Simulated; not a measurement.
A relaxed cell of TaAl3N4 is given with its symmetry left out. The cell was found from a structure generator's guess, not taken from experiment.

Theory: DFT PBE, scalar-relativistic, plane waves, PAW. Cutoff 420 eV, Γ-centred mesh, Gaussian smearing, no spin polarisation.

```yaml
crystal:
  lattice:
    - [2.95976, 0.00000, 0.00000]
    - [0.00000, 2.95976, 0.00000]
    - [0.00000, 0.00000, 8.48946]
  atoms:
    - { symbol: Ta, position: [0.50000, 0.50000, 0.50000] }
    - { symbol: Al, position: [0.00000, 0.00000, 0.23719] }
    - { symbol: Al, position: [0.00000, 0.00000, 0.76281] }
    - { symbol: Al, position: [0.50000, 0.50000, 0.00000] }
    - { symbol: N, position: [0.00000, 0.00000, 0.00000] }
    - { symbol: N, position: [0.50000, 0.50000, 0.23435] }
    - { symbol: N, position: [0.00000, 0.00000, 0.50000] }
    - { symbol: N, position: [0.50000, 0.50000, 0.76565] }
```

Formation energies are uncorrected and refer to the elements' standard structures at the same level (N₂ as a molecule).

Question: Find its symmetry and describe it.

Answer: P4/mmm (No. 123), with Ta and Al ordered on rock salt sites. Conventional cell: a = 2.960 Å, c = 8.489 Å. Ta is surrounded by 4 N at 2.09 Å, 2 N at 2.26 Å, 4 Ta at 2.96 Å and 8 Al at 3.06 Å; Al on a site of symmetry 4mm is surrounded by 5 N at 2.01–2.09 Å, 1 N at 2.23 Å, 8 Al at 2.90–2.96 Å and 4 Ta at 3.06 Å; around Al on a site of symmetry 4/mmm lie 6 N at 1.99–2.09 Å; N on a site of symmetry 4/mmm has 6 Al at 2.01–2.09 Å; 2 more sites not described.

Question: How far does it lie from the elements in energy?

Answer: −0.94 eV/atom.

Question: Is it a metal?

Answer: Yes, bands cross the Fermi level on the 12×12×6 mesh.

The last run used a 12×12×6 mesh (in the run's order of axes) for its 8-atom cell and Gaussian smearing of 0.10 eV. Spin–orbit coupling, which can matter for Ta, is left out. A structure relaxed within its symmetry needn't be a true minimum. Another cell of TaAl3N4 relaxed alike, in P-3m1, lies 35 meV/atom lower, so this cell isn't the stable form at this level.

Wall times with 8 atoms in the input, where recorded: PBE single point (3 runs), 2.7 to 8.7 s each; PBE cell relaxation (3 runs), 24 to 35 s each. They ran on one thread of Intel Xeon 6975P-C (Granite Rapids). Launch command: `dft run input.yaml --threads 1 --pin off --max-ram 2560MiB --backend cpu --events-out ev --progress --plain --runs-dir out`. This isn't a like-for-like benchmark. The hosts were shared, so the times are rough. The program was a development build.
